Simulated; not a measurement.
# How the conductance of W/AlN/Mo changes with thickness, part 2 of 7

Aim: the conductance of W/AlN/Mo junctions as the barrier thickens. The lower electrode is W bcc(001), the upper one Mo bcc(001); the barrier is AlN zinc blende(001) (Al and Al faces). In the first transport cell, after relaxation, the nearest pair of electrode and barrier is W–Al at 2.82 Å, at a slant, at the lower face and Mo–Al at 2.78 Å, at a slant, at the upper one. All share a net of side 3.17 Å, which strains the lower electrode by +0.0 %, the upper one by +0.6 % and the barrier by +1.9 %, against typed lattice constants near PBE's. The first steps treat the bulk electrodes alone.

PBE DFT, plane waves, PAW files (the session's first sound run).

So far: Set-up; The strained electrode, electrode W bcc(001).

## Step 3: The strained electrode, electrode Mo bcc(001)

System of this step: Mo. It takes space group I4/mmm (No. 139, tetragonal). The conventional cell has a = 3.170 Å, b = 3.170 Å, c = 3.136 Å, α = 90.00°, β = 90.00°, γ = 90.00°. Mo has 8 Mo at 2.74 Å nearest.

The electrode is held to the junction's net and relaxed along the normal; its spacing is used for the ideal lead layers.

input.yaml reads:

```yaml
crystal:
  lattice:
    - [3.17, 0.0, 0.0]
    - [0.0, 3.17, 0.0]
    - [0.0, 0.0, 3.136]
  atoms:
    - { symbol: Mo, position: [0.0, 0.0, 0.0] }
    - { symbol: Mo, position: [0.5, 0.5, 0.5] }
kpoints:
  mp_grid: { grid: [10, 10, 10] }
scf:
  occupations: { method: fermi_dirac, width: 0.1 }
  max_iter: 150
hamiltonian:
  xc: pbe
relax:
  f_tol: 0.01
  max_steps: 40
  cell: { fix: [a, b, angles] }
```

Started as:

```console
$ dft run input.yaml --threads 4 --pin off --max-ram 12288MiB --backend cpu --events-out ev --progress --plain --runs-dir out
```

Numbers of over 12 decimals in the logs are rounded to 6 here.

Output:

```text
[...]
Crystal: 2 atoms, lattice volume = 31.513 Å³
Basis set: ecut = 420 eV, 619 PW (Γ), exchange–correlation on 48×48×48 points (8 copies of the dense FFT grid, shifted against one another)
Bands: 18, of which v1, the nominal top of the filled ones, is band 14 counted from 1 (13 counted from 0)
Symmetry: 32 space group operations
[...]
k-points: 126 of 1000
[...]
SCF iter   1: F=—  HF=-9912.064905 eV  |F-HF|=—  |Δ(HF+E_count)|=         —  Δρ=2.48e-3  dr2=8.72e-4  ethr=1.77e-3  ⟨swp⟩=5.1  Hψ=10027  notcnv=0
[...]
SCF iter   6: F=-9912.065089 eV  HF=-9912.065089 eV  |F-HF|=2.88e-8  |Δ(HF+E_count)|=   1.30e-7  Δρ=1.40e-5  dr2=3.36e-8  ethr=3.57e-10  ⟨swp⟩=4.0  Hψ=7819  notcnv=0
SCF 1 converged in 6 iterations: F = -9912.065089 eV  dr2 = 3.36e-8
[...]
relax step   1: F+E_penalty+E_count = -9912.06508892 eV  Δ(F+E_penalty+E_count) = +0.000e0 eV  max|allowed force component| = 5.916e-31 eV/Å  Δτ_max = 0.0000 Å  P = +0.396 GPa  Ω = 31.513 Å³  fix = [a, b, alpha, beta, gamma]  reactions: a -0.704, b -0.704 GPa  (6 SCF iters, dr2 threshold 1.00e-7 eV, accepted)
Crystal: 2 atoms, lattice volume = 32.108 Å³
[...]
SCF iter   6: F=-9912.058642 eV  HF=-9912.058642 eV  |F-HF|=5.46e-12  |Δ(HF+E_count)|=  4.33e-10  Δρ=2.77e-7  dr2=9.46e-12  ethr=2.33e-12  ⟨swp⟩=1.0  Hψ=6939  notcnv=0
SCF 2 converged in 6 iterations: F = -9912.058642 eV  dr2 = 9.46e-12
relax step   2: F+E_penalty+E_count = -9912.05864242 eV  Δ(F+E_penalty+E_count) = +6.447e-3 eV  max|allowed force component| = 1.183e-29 eV/Å  Δτ_max = 0.0000 Å  P = -4.274 GPa  Ω = 32.108 Å³  energy of the carried Pulay correction = -1.728e-4 eV  fix = [a, b, alpha, beta, gamma]  (6 SCF iters, dr2 threshold 2.00e-7 eV, rejected (line search))
Crystal: 2 atoms, lattice volume = 31.697 Å³
[...]
SCF iter   6: F=-9912.066453 eV  HF=-9912.066453 eV  |F-HF|=5.46e-12  |Δ(HF+E_count)|=  1.29e-10  Δρ=2.15e-7  dr2=5.39e-12  ethr=1.00e-12  ⟨swp⟩=5.2  Hψ=10018  notcnv=0
SCF 3 converged in 6 iterations: F = -9912.066453 eV  dr2 = 5.39e-12
relax step   3: F+E_penalty+E_count = -9912.06645252 eV  Δ(F+E_penalty+E_count) = -1.364e-3 eV  max|allowed force component| = 7.396e-31 eV/Å  Δτ_max = 0.0000 Å  P = -1.105 GPa  Ω = 31.697 Å³  energy of the carried Pulay correction = -5.373e-5 eV  fix = [a, b, alpha, beta, gamma]  reactions: a -1.603, b -1.603 GPa  (6 SCF iters, accepted)
[...]
relax step   4: F+E_penalty+E_count = -9912.06645729 eV  Δ(F+E_penalty+E_count) = -4.767e-6 eV  max|allowed force component| = 1.893e-29 eV/Å  Δτ_max = 0.0000 Å  P = -1.045 GPa  Ω = 31.690 Å³  energy of the carried Pulay correction = -5.156e-5 eV  fix = [a, b, alpha, beta, gamma]  reactions: a -1.567, b -1.567 GPa  (6 SCF iters, dr2 threshold 3.00e-8 eV, accepted)
[...]
SCF iter   8: F=-9912.066507 eV  HF=-9912.066507 eV  |F-HF|=1.82e-12  |Δ(HF+E_count)|=    0.00e0  Δρ=1.14e-10  dr2=1.37e-18  ethr=1.00e-12  ⟨swp⟩=1.0  Hψ=5040  notcnv=0
SCF 5 converged in 8 iterations: F = -9912.066507 eV  dr2 = 1.37e-18
relax step   5: F+E_penalty+E_count = -9912.06650709 eV  Δ(F+E_penalty+E_count) = -4.980e-5 eV  max|allowed force component| = 2.012e-29 eV/Å  Δτ_max = 0.0000 Å  P = -1.046 GPa  Ω = 31.690 Å³  fix = [a, b, alpha, beta, gamma]  reactions: a -1.568, b -1.568 GPa  stress off target by 2.77e-3 GPa on what of the cell is left free  SCF on the basis re-selected at this cell (its energy is not comparable with the rows above)  (8 SCF iters)
[...]
SCF converged after 8 iterations
Free energy (F): -9912.066507 eV
[...]
Internal energy: -9912.024600 eV  (E = F + TS)
E sigma→0 (E₀):  -9912.045554 eV
Entropy (-TS):   -0.041907 eV (-20.954 meV/atom)
Fermi energy:    20.803445 eV
[...]
--- Stress (GPa, compression-positive) ---
       -1.567905      -0.000000       0.000000
       -0.000000      -1.567905      -0.000000
        0.000000      -0.000000      -0.002766
  P = ⅓ Tr σ = -1.0462 GPa (-10.462 kbar)
--- Band table (eV; the first three rows and the last of 126) ---
  k-point 0: bands = [... 10 lower, 15.4521, 19.4017, 19.4605, 19.4605, 22.3756, 22.4511, 24.6736, 24.6736]
  k-point 1: bands = [... 10 lower, 15.6416, 19.4434, 19.4434, 19.4984, 22.1644, 22.4810, 24.0776, 24.0776]
  k-point 2: bands = [... 10 lower, 16.1518, 19.4256, 19.4256, 19.7850, 21.4024, 22.7777, 22.9199, 22.9199]
  k-point 125: bands = [... 10 lower, 18.1753, 18.1753, 18.2057, 18.2057, 23.1537, 23.1537, 23.1941, 23.1941]
--- Relaxed structure (4 steps of the walk, 3 accepted, 1 SCFs on fresh bases) ---
[...]
cell:  # Å, volume = 31.6898 Å³
    - [3.17, 0, 0]
    - [0, 3.17, 0]
    - [0, 0, 3.153558]
  atoms:
    - { symbol: Mo, position: [0.0, 0.0, 0.0] }
    - { symbol: Mo, position: [0.500000, 0.500000, 0.5] }
```

The job ended after 4.8 s (4 threads of Arm Neoverse V1, shared host; peak memory 0.36 GiB; 18 s of CPU time).

The steps of the relaxation:

| step | energy less that of the first step (eV) | largest force component (eV/Å) | pressure (GPa) | volume (Å³) |
| --- | --- | --- | --- | --- |
| 1 | 0.0000 | 0.0000 | 0.40 | 31.51 |
| 2 | 0.0064 | 0.0000 | -4.27 | 32.11 |
| 3 | -0.0014 | 0.0000 | -1.11 | 31.70 |
| 4 | -0.0014 | 0.0000 | -1.05 | 31.69 |
| 5* | -0.0014 | 0.0000 | -1.05 | 31.69 |

Relaxation steps marked * repeat the geometry before them on a plane-wave basis chosen anew for their cell, so energy and pressure can jump there. Relaxation step 2 was tried and not accepted.

The run keeps the 32 symmetry operations that it works with, so distortions that break them were not tested.

| conventional cell, symmetrised | before | after | change |
| --- | --- | --- | --- |
| a (Å) | 3.170 | 3.170 | +0.0 % |
| b (Å) | 3.170 | 3.170 | +0.0 % |
| c (Å) | 3.136 | 3.154 | +0.6 % |
| volume (Å³/atom) | 15.76 | 15.84 | +0.6 % |

The relaxed structure:

```xyz
2
Lattice="3.1700 0.0000 0.0000 0.0000 3.1700 0.0000 0.0000 0.0000 3.1536" Properties=species:S:1:pos:R:3 pbc="T T T"
Mo    0.0000    0.0000    0.0000
Mo    1.5850    1.5850    1.5768
```

Numbers from this step:

| Quantity | Value |
| --- | --- |
| free energy | -9912.0665 eV |
| Fermi energy | 20.80 eV |
| pressure | -1.046 GPa |

The cell grew by 0.6 % in volume.

## Step 4: Relaxing the interfaces

System of this step: W/AlN/Mo. The cell holds 17 atoms: 4 W, 5 Al, 4 N and 4 Mo. Its edges and angles: a = 3.170 Å, b = 3.170 Å, c = 38.856 Å, α = 90.0°, β = 90.0°, γ = 90.0°. Vacuum lies along c.

The starting distances are typed guesses, too rough for a quantity that is exponential in distance. A short slab in vacuum serves: only the barrier and the layers next to it are taken over, and later cells can add or drop layers in the barrier's middle. The dipole correction removes the field that unlike faces would set up across the vacuum.

input.yaml reads:

```yaml
crystal:
  lattice:
    - [3.17, 0.0, 0.0]
    - [0.0, 3.17, 0.0]
    - [0.0, 0.0, 38.8555329126]
  atoms:
    - { symbol: W, position: [0.5, 0.5, 0.2058908835] }
    - { symbol: W, position: [0.0, 0.0, 0.2466830148] }
    - { symbol: W, position: [0.5, 0.5, 0.2874751461] }
    - { symbol: W, position: [0.0, 0.0, 0.3282672774] }
    - { symbol: Al, position: [0.5, 0.0, 0.3901533248] }
    - { symbol: "N", position: [0.0, 0.0, 0.418089244] }
    - { symbol: Al, position: [0.0, 0.5, 0.4460251631] }
    - { symbol: "N", position: [0.5, 0.5, 0.4739610823] }
    - { symbol: Al, position: [0.5, 0.0, 0.5018970015] }
    - { symbol: "N", position: [0.0, 0.0, 0.5298329206] }
    - { symbol: Al, position: [0.0, 0.5, 0.5577688398] }
    - { symbol: "N", position: [0.5, 0.5, 0.5857047589] }
    - { symbol: Al, position: [0.5, 0.0, 0.6136406781] }
    - { symbol: Mo, position: [0.0, 0.0, 0.673045277] }
    - { symbol: Mo, position: [0.5, 0.5, 0.7133998902] }
    - { symbol: Mo, position: [0.0, 0.0, 0.7537545033] }
    - { symbol: Mo, position: [0.5, 0.5, 0.7941091165] }
kpoints:
  mp_grid: { grid: [8, 8, 1] }
scf:
  occupations: { method: fermi_dirac, width: 0.1 }
  max_iter: 150
hamiltonian:
  xc: pbe
efield:
  axis: 3
  dipole_correction: true
relax:
  f_tol: 0.04
  max_steps: 60
output:
  forces: true
```

Output:

```text
[...]
Crystal: 17 atoms, lattice volume = 390.455 Å³
Basis set: ecut = 420 eV, 7665 PW (Γ), exchange–correlation on 48×48×540 points (8 copies of the dense FFT grid, shifted against one another)
Bands: 91, of which v1, the nominal top of the filled ones, is band 74 counted from 1 (73 counted from 0)
Symmetry: 4 space group operations
[...]
k-points: 25 of 64
[...]
SCF iter   1: F=—  HF=-65589.015201 eV  |F-HF|=—  |Δ(HF+E_count)|=         —  Δρ=9.14e-3  dr2=1.42e1  ethr=1.77e-3  p=-0.002 e·Å  D=-8.07e-4 V/Å  ΔV_dip=0.03 eV  dr2_dipole=2.04e1  V_vac-E_F(+/−)=4.32/4.29 eV  ⟨swp⟩=8.6  Hψ=10830  notcnv=0
efield: sawtooth ramp at fractional position 0.9500 (placed from the atoms, in the widest stretch of the axis that holds none; the zero of the levels goes with the place), width 0.1000; the density the first Hamiltonian is built on has a dipole p = -0.002 e·Å; the dipole correction subtracts the counter field D = -8.07e-4 V/Å, which shifts the + side's vacuum level by +0.03 eV against the − side's; the planar-averaged density in the ramp window peaks in size at 1.2e-4 e/Å³
[...]
SCF iter   2: F=—  HF=-65588.910004 eV  |F-HF|=—  |Δ(HF+E_count)|=   1.05e-1  Δρ=2.49e-3  dr2=1.67e-1  ethr=1.77e-3  p=0.025 e·Å  D=1.18e-2 V/Å  ΔV_dip=-0.46 eV  dr2_dipole=1.35e-1  V_vac-E_F(+/−)=3.78/4.24 eV  ⟨swp⟩=2.0  Hψ=2832  notcnv=0  defer=1
[...]
SCF iter   6: F=-65588.910625 eV  HF=-65588.910639 eV  |F-HF|=1.35e-5  |Δ(HF+E_count)|=   1.30e-5  Δρ=6.12e-5  dr2=2.55e-5  ethr=2.72e-8  p=0.021 e·Å  D=9.51e-3 V/Å  ΔV_dip=-0.37 eV  dr2_dipole=2.90e-6  V_vac-E_F(+/−)=3.85/4.22 eV  ⟨swp⟩=3.2  Hψ=8829  notcnv=0
WARN: efield: at this solve's end the planar-averaged density reaches 1.31e-5 e/Å³ inside the ramp window [0.9243, 0.0757] (bound 1e-5 e/Å³); the window's nearer edge stands 5.06 Å from this solve's nearest atom along the axis. Its work functions, free energy, forces, stress, dipole, levels and responses can be off, and this figure does not tell by how much. A short vacuum, a low `basis.ecutwfc` or `basis.ecutrho_ratio` and negative occupations (`scf.occupations.method`) can put density there. See the manual's quickstart, § The vacuum guard
SCF 1 converged in 6 iterations: F = -65588.910625 eV  dr2 = 2.55e-5
[...]
relax step   1: F+E_penalty+E_count = -65588.91062522 eV  Δ(F+E_penalty+E_count) = +0.000e0 eV  max|allowed force component| = 1.689e0 eV/Å  Δτ_max = 0.0000 Å  (6 SCF iters, dr2 threshold 4.00e-5 eV, accepted)
[...]
SCF iter   1: F=—  HF=-65589.397623 eV  |F-HF|=—  |Δ(HF+E_count)|=         —  Δρ=1.29e-2  dr2=2.11e0  ethr=1.36e-3  p=0.021 e·Å  D=9.51e-3 V/Å  ΔV_dip=-0.37 eV  dr2_dipole=9.27e-1  V_vac-E_F(+/−)=3.95/4.32 eV  ⟨swp⟩=1.2  Hψ=8640  notcnv=0
efield: sawtooth ramp at fractional position 0.9500 (handed on by an earlier solve), width 0.1000; the density the first Hamiltonian is built on has a dipole p = 0.021 e·Å; the dipole correction subtracts the counter field D = 9.51e-3 V/Å, which shifts the + side's vacuum level by -0.37 eV against the − side's; the planar-averaged density in the ramp window peaks in size at 1.7e-5 e/Å³
[...]
SCF iter   2: F=—  HF=-65589.319309 eV  |F-HF|=—  |Δ(HF+E_count)|=   7.83e-2  Δρ=5.28e-3  dr2=4.19e-1  ethr=1.36e-3  p=0.011 e·Å  D=5.32e-3 V/Å  ΔV_dip=-0.21 eV  dr2_dipole=2.25e-1  V_vac-E_F(+/−)=3.74/3.94 eV  ⟨swp⟩=2.9  Hψ=3896  notcnv=0  defer=1
[...]
SCF iter   7: F=-65589.285230 eV  HF=-65589.285236 eV  |F-HF|=6.00e-6  |Δ(HF+E_count)|=   4.19e-6  Δρ=3.72e-5  dr2=9.02e-6  ethr=6.80e-8  p=0.016 e·Å  D=7.25e-3 V/Å  ΔV_dip=-0.28 eV  dr2_dipole=1.42e-6  V_vac-E_F(+/−)=3.84/4.12 eV  ⟨swp⟩=3.0  Hψ=8286  notcnv=0
[...]
SCF 2 converged in 7 iterations: F = -65589.285230 eV  dr2 = 9.02e-6
[...]
relax step   2: F+E_penalty+E_count = -65589.28522997 eV  Δ(F+E_penalty+E_count) = -3.746e-1 eV  max|allowed force component| = 1.737e0 eV/Å  Δτ_max = 0.1947 Å  (7 SCF iters, dr2 threshold 1.00e-4 eV, accepted)
SCF iter   1: F=—  HF=-65589.840102 eV  |F-HF|=—  |Δ(HF+E_count)|=         —  Δρ=2.16e-2  dr2=2.85e1  ethr=3.10e-3  p=0.016 e·Å  D=7.25e-3 V/Å  ΔV_dip=-0.28 eV  dr2_dipole=1.23e0  V_vac-E_F(+/−)=3.81/4.10 eV  ⟨swp⟩=5.6  Hψ=5888  notcnv=0  defer=2
[...]
SCF iter   6: F=-65589.445750 eV  HF=-65589.445763 eV  |F-HF|=1.28e-5  |Δ(HF+E_count)|=   3.34e-6  Δρ=5.82e-5  dr2=3.15e-5  ethr=6.80e-8  p=0.017 e·Å  D=7.68e-3 V/Å  ΔV_dip=-0.30 eV  dr2_dipole=4.59e-7  V_vac-E_F(+/−)=3.79/4.09 eV  ⟨swp⟩=3.8  Hψ=8535  notcnv=0
SCF 3 converged in 6 iterations: F = -65589.445750 eV  dr2 = 3.15e-5
relax step   3: F+E_penalty+E_count = -65589.44575040 eV  Δ(F+E_penalty+E_count) = -1.605e-1 eV  max|allowed force component| = 2.361e-1 eV/Å  Δτ_max = 0.1942 Å  (6 SCF iters, dr2 threshold 1.00e-4 eV, accepted)
[...]
relax step   4: F+E_penalty+E_count = -65589.45515333 eV  Δ(F+E_penalty+E_count) = -9.403e-3 eV  max|allowed force component| = 1.218e-1 eV/Å  Δτ_max = 0.0362 Å  (6 SCF iters, dr2 threshold 3.48e-6 eV, accepted)
[...]
relax step   5: F+E_penalty+E_count = -65589.45698359 eV  Δ(F+E_penalty+E_count) = -1.830e-3 eV  max|allowed force component| = 4.029e-2 eV/Å  Δτ_max = 0.0124 Å  (7 SCF iters, accepted)
SCF iter   1: F=—  HF=-65589.457515 eV  |F-HF|=—  |Δ(HF+E_count)|=         —  Δρ=7.15e-4  dr2=2.63e-2  ethr=5.55e-5  p=0.016 e·Å  D=7.65e-3 V/Å  ΔV_dip=-0.30 eV  dr2_dipole=2.63e-3  V_vac-E_F(+/−)=3.80/4.10 eV  ⟨swp⟩=2.0  Hψ=3343  notcnv=0  defer=4
[...]
SCF iter   7: F=-65589.457179 eV  HF=-65589.457179 eV  |F-HF|=5.36e-9  |Δ(HF+E_count)|=   1.38e-8  Δρ=1.92e-6  dr2=3.55e-8  ethr=6.80e-11  p=0.016 e·Å  D=7.64e-3 V/Å  ΔV_dip=-0.30 eV  dr2_dipole=1.77e-9  V_vac-E_F(+/−)=3.80/4.10 eV  ⟨swp⟩=5.0  Hψ=7449  notcnv=0
SCF 6 converged in 7 iterations: F = -65589.457179 eV  dr2 = 3.55e-8
relax step   6: F+E_penalty+E_count = -65589.45717854 eV  Δ(F+E_penalty+E_count) = -1.950e-4 eV  max|allowed force component| = 2.318e-2 eV/Å  Δτ_max = 0.0059 Å  (7 SCF iters, accepted)
SCF converged after 7 iterations
Free energy (F): -65589.457179 eV
[...]
Internal energy: -65589.073534 eV  (E = F + TS)
E sigma→0 (E₀):  -65589.265356 eV
Entropy (-TS):   -0.383645 eV (-22.567 meV/atom)
Fermi energy:    7.603109 eV
Dipole field:    D = 0.007682 V/Å  (p = 0.016576 e·Å, saw-weighted, corrected)
Work function:   Φ+ = 3.8041 eV   Φ− = 4.1027 eV
Levels:          The Fermi level and band energies are counted from a zero that moves with the ramp; work functions are not
[...]
--- Forces (eV/Å), atoms counted from 1 ---
  atom   1  W      0.00000000     0.00000000     0.00055177
  atom   2  W      0.00000000     0.00000000     0.00055356
  atom   3  W     -0.00000000     0.00000000    -0.00083686
  atom   4  W      0.00000000     0.00000000     0.00083721
  atom   5  Al     0.00000000     0.00000000     0.00483401
  atom   6  N     -0.00000000     0.00000000    -0.01764937
  atom   7  Al     0.00000000     0.00000000     0.00177712
  atom   8  N      0.00000000     0.00000000     0.02317797
  atom   9  Al     0.00000000     0.00000000     0.00199724
  atom  10  N     -0.00000000     0.00000000    -0.01871787
  atom  11  Al     0.00000000     0.00000000     0.00771504
  atom  12  N     -0.00000000     0.00000000    -0.00526649
  atom  13  Al     0.00000000     0.00000000     0.00409167
  atom  14  Mo    -0.00000000     0.00000000    -0.00136666
  atom  15  Mo    -0.00000000     0.00000000    -0.00179008
  atom  16  Mo    -0.00000000     0.00000000    -0.00022091
  atom  17  Mo     0.00000000     0.00000000     0.00036306
  max |Σ_I F_I| component: 5.04e-5 eV/Å
--- Relaxed structure (6 steps of the walk, 6 accepted, 0 SCFs on fresh bases) ---
  F+E_penalty+E_count = -65589.45717854 eV   max|allowed force component| = 2.318e-2 eV/Å
  atoms:
    - { symbol: W, position: [0.500000, 0.500000, 0.212513] }
    - { symbol: W, position: [3.2923563325690125e-18, 0.0, 0.248296] }
    - { symbol: W, position: [0.500000, 0.500000, 0.291845] }
    - { symbol: W, position: [2.019754124571049e-18, 0.0, 0.329257] }
    - { symbol: Al, position: [0.500000, 0.0, 0.389272] }
    - { symbol: N, position: [1.0937299286322442e-18, 0.0, 0.418625] }
    - { symbol: Al, position: [1.5160483986447472e-18, 0.500000, 0.446768] }
    - { symbol: N, position: [0.500000, 0.500000, 0.474065] }
    - { symbol: Al, position: [0.500000, 0.0, 0.502276] }
    - { symbol: N, position: [-4.184715896837653e-19, 0.0, 0.529628] }
    - { symbol: Al, position: [0, 0.500000, 0.557786] }
    - { symbol: N, position: [0.500000, 0.500000, 0.585069] }
    - { symbol: Al, position: [0.500000, 0.0, 0.614039] }
    - { symbol: Mo, position: [-5.032554821281643e-19, 0.0, 0.672799] }
    - { symbol: Mo, position: [0.500000, 0.500000, 0.708282] }
    - { symbol: Mo, position: [-2.9718561017959924e-18, 0.0, 0.752299] }
    - { symbol: Mo, position: [0.500000, 0.500000, 0.786881] }
```

It took 1.9 min on 4 threads; peak memory 1.3 GiB; 7.3 min of CPU time.

This run has no spin polarisation although its electron count is odd.

Step by step:

| step | energy less that of the first step (eV) | largest force component (eV/Å) |
| --- | --- | --- |
| 1 | 0.0000 | 1.6891 |
| 2 | -0.3746 | 1.7373 |
| 3 | -0.5351 | 0.2361 |
| 4 | -0.5445 | 0.1218 |
| 5 | -0.5464 | 0.0403 |
| 6 | -0.5466 | 0.0232 |

Forces are held to the 4 operations that the run works with; a distortion that breaks them can't arise in this run.

The atoms that moved most (Å):

| atom | dx | dy | dz | length |
| --- | --- | --- | --- | --- |
| Mo17 | 0.000 | 0.000 | -0.281 | 0.281 |
| W1 | 0.000 | 0.000 | 0.257 | 0.257 |
| Mo15 | 0.000 | 0.000 | -0.199 | 0.199 |
| W3 | 0.000 | 0.000 | 0.170 | 0.170 |
| W2 | 0.000 | 0.000 | 0.063 | 0.063 |
| Mo16 | 0.000 | 0.000 | -0.057 | 0.057 |
| W4 | 0.000 | 0.000 | 0.038 | 0.038 |
| Al5 | 0.000 | 0.000 | -0.034 | 0.034 |

This step gave:

| Item | Value |
| --- | --- |
| free energy | -65589.4572 eV |
| Fermi energy | 7.603 eV |

The largest force component on a free atom ends at 0.023 eV/Å. At one or more of this run's solves the program warned of density in the dipole ramp over its bound, where dipole, forces and levels can be off.

[end of part 2 of 7]

[Logs are printed without paths, hosts, clocks, repeated set-up lines and the standing remarks that a program may print on its own settings, such as how far it seeks lower states.]

[Hosts, paths, dates, database ids (printed as entryN), source tags and the programs' standing remarks are cut or masked in the printed files.]
